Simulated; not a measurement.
**Calculated Mo-97 nuclear quadrupole resonance for Te4Mo3 under strain**

Cell: a measured structure from the Crystallography Open Database (COD), relaxed with PBE at fixed cell and then changed (z compressed by 1 %, ions relaxed).

```cif
data_structure
_symmetry_space_group_name_H-M 'P 1'
_symmetry_Int_Tables_number 1
_cell_length_a 7.0270
_cell_length_b 7.0270
_cell_length_c 7.0270
_cell_angle_alpha 92.818
_cell_angle_beta 92.818
_cell_angle_gamma 92.818
_cell_volume 345.68
loop_
_atom_site_label
_atom_site_type_symbol
_atom_site_fract_x
_atom_site_fract_y
_atom_site_fract_z
_atom_site_occupancy
Te1 Te 0.29586 0.29586 0.29586 1
Te2 Te 0.70414 0.70414 0.70414 1
Te3 Te 0.87408 0.61863 0.24718 1
Te4 Te 0.24718 0.87408 0.61863 1
Te5 Te 0.61863 0.24718 0.87408 1
Te6 Te 0.12592 0.38137 0.75282 1
Te7 Te 0.75282 0.12592 0.38137 1
Te8 Te 0.38137 0.75282 0.12592 1
Mo9 Mo 0.95757 0.26019 0.08072 1
Mo10 Mo 0.08072 0.95757 0.26019 1
Mo11 Mo 0.26019 0.08072 0.95757 1
Mo12 Mo 0.04243 0.73981 0.91928 1
Mo13 Mo 0.91928 0.04243 0.73981 1
Mo14 Mo 0.73981 0.91928 0.04243 1
```

Sites (sets of like atoms) are named by element and the number of their first atom in this list.

Level of theory: DFT, PBE, plane waves and PAW, scalar-relativistic, 420 eV cutoff, Γ-centred 5×5×5 k-points, Fermi–Dirac smearing 0.05 eV.

Mo-97: I = 5/2, Q = 255.0 mb (year-2017 value). Static lattice, zero field.

Question: Predict the zero-field Mo-97 lines of each site.

Answer: For I = 5/2 and η = 0 the lines are 3|C_Q|/20 and twice that; η pulls their ratio below 2.

| site | atoms | V_zz (10²¹ V/m²) | C_Q (MHz) | η | line frequencies (MHz) |
| --- | --- | --- | --- | --- | --- |
| Mo | 9, 10, 11, 12, 13, 14 | 3.68 | 22.7 | 0.38 | 3.89, 6.63 |

Question: And for ⁹⁵Mo (I = 5/2, Q = -22.00 mb) on Mo?

Answer: C_Q scales with Q to -1.96 MHz, with lines at 0.336, 0.572 MHz.

With no gap above 0.1 eV, as in a metal, the gradients converge slowly in k; expect changes of a tenth or more on a denser mesh. Without spin–orbit coupling the gradients at and beside Te can be off by some per cent, at some sites by more.

The relaxation (3 steps) took 20 s of wall time (77 s of CPU time) and 1.7 GiB at its peak, on 4 threads of Intel Xeon 6975P-C (Granite Rapids) (x86_64; 16 cores open to the job, memory cap 8.0 GiB, no GPU), a shared host with a load of 0.1 a core.
